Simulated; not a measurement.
Method: DFT PBE, scalar-relativistic, plane waves, PAW. All cells share a 420 eV cutoff and Γ-centred k meshes spaced about 0.3 Å⁻¹ or finer (0.25 for metals, 2π included). These runs have no spin polarisation.

These are static total energies at zero pressure.

Compare these two cells of NbHg3Sb4, each relaxed at this level.

A.

Space group P4/mmm (No. 123). a = 3.696 Å, b = 3.696 Å, c = 14.422 Å, α = 90.00°, β = 90.00°, γ = 90.00°
| atom | site | symmetry | x | y | z |
| --- | --- | --- | --- | --- | --- |
| Nb | 1a | 4/mmm | 0.0000 | 0.0000 | 0.0000 |
| Hg | 2g | 4mm | 0.0000 | 0.0000 | 0.2342 |
| Hg | 1b | 4/mmm | 0.0000 | 0.0000 | 0.5000 |
| Sb | 2h | 4mm | 0.5000 | 0.5000 | 0.1023 |
| Sb | 2h | 4mm | 0.5000 | 0.5000 | 0.3631 |

B.

Space group Cmmm (No. 65). a = 11.682 Å, b = 11.999 Å, c = 3.097 Å, α = 90.00°, β = 90.00°, γ = 90.00°
```csv
atom,site,symmetry,x,y,z
Nb,2d,mmm,0.0000,0.0000,0.5000
Hg,4e,..2/m,0.2500,0.7500,0.0000
Hg,2c,mmm,0.5000,0.0000,0.5000
Sb,4g,2mm,0.7923,0.0000,0.0000
Sb,4j,m2m,0.5000,0.7413,0.5000
```

Question: Which is lower in energy, and by how much?

Answer: They are level within the accuracy (3 meV/atom apart, with B the lower in these runs). A has Nb and Hg ordered on caesium chloride sites, space group P4/mmm (No. 123), 24.6 Å³/atom and no gap on its mesh; B has space group Cmmm (No. 65), 27.1 Å³/atom and no gap. Counting Sb atoms around Hg and Nb (those within 1.25 times the shortest such distance or 1.15 times the sum of covalent radii; a plus sign parts nearer from farther groups; the shortest distance is added where it is long for a bond; a slash parts the counts of unlike sites), A has Nb 8, Hg 8 from 3.2 Å/8 from 3.3 Å and B has Nb 6, Hg 2+4/6. A holds Sb–Sb pairs (shortest 2.95 Å); in B the shortest Sb–Sb distance is 3.10 Å, near bonding range too. Even the lower one lies +0.11 eV/atom against the reference forms of the elements (uncorrected), so neither is stable at this level. In A, Nb has 8 Sb at 3.00 Å, 2 Hg at 3.38 Å and 4 Nb at 3.70 Å; Hg on a site of symmetry 4mm is surrounded by 8 Sb at 3.21–3.23 Å, 1 Nb at 3.38 Å and 5 Hg at 3.70–3.83 Å; around Sb on its first site lie 1 Sb at 2.95 Å, 4 Nb at 3.00 Å, 4 Hg at 3.23 Å and 5 Sb at 3.70–3.76 Å; 2 more sites not described. In B, Nb has 6 Sb at 2.88–2.89 Å and 2 Nb at 3.10 Å; Hg on a site of symmetry 2/m is surrounded by 2 Sb at 3.04 Å, 2 Hg at 3.10 Å and 4 Sb at 3.31 Å; Sb on a site of symmetry 2mm is surrounded by 2 Nb at 2.88 Å, 2 Hg at 3.04 Å and 2 Sb at 3.10 Å; 2 more sites not described. Both come from trial cells of a structure search.

The k mesh leaves some 4 meV/atom of noise in the energy of each metallic cell. These runs have no spin–orbit coupling, which can matter for Hg and Sb. Trial moments fell under 0.15 μB along the way in P4/mmm and Cmmm; another start might hold them. Cells relaxed within their symmetry can be saddle points.

Wall times with 8 atoms in the input, where recorded: PBE single point (2 runs), 50 to 72 s each; PBE cell relaxation (2 runs), 3.3 to 12 min each. They ran on one thread of Arm Neoverse V1. Launch command: `dft run input.yaml --threads 1 --pin off --max-ram 2560MiB --backend cpu --events-out ev --progress --plain --runs-dir out`. Each time covers all that its run computed. The hosts were shared with other jobs. The program was a development build.
